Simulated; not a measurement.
2 distorted cells of Mn, built from the ReO3 structure. Level of theory: DFT, PBE, all-electron full-potential LAPW, scalar-relativistic, point nucleus. Coarse mesh: 2×2×2 (shift 0.5, 0.5, 0.5 mesh steps), σ = 0.15 eV (Fermi–Dirac). In metals such a mesh can move stress, forces and moments by their own size. No spin polarisation. So it leaves out the moments that atoms of Mn often carry.

(1) Rank the cells by free energy an atom on this mesh, lowest first.
A.
17.60 Å³ an atom
```
CELL_PARAMETERS angstrom
4.10583 -0.05430 0.06543
-0.05430 4.21782 0.03807
0.06543 0.03807 4.06748
ATOMIC_POSITIONS crystal
Mn 0.73802 0.09995 0.41513
Mn 0.23270 0.07676 0.39610
Mn 0.74443 0.58992 0.41108
Mn 0.72450 0.08796 0.89206
```
B.
12.81 Å³ an atom
```
CELL_PARAMETERS angstrom
3.71096 0.00947 -0.08377
0.00947 3.63518 0.01061
-0.08377 0.01061 3.80133
ATOMIC_POSITIONS crystal
Mn 0.40472 0.01757 0.72399
Mn 0.90644 0.08598 0.77827
Mn 0.44357 0.54161 0.73565
Mn 0.37332 0.06231 0.20719
```

Answers

(1) A (lowest), B (+0.76 eV an atom).
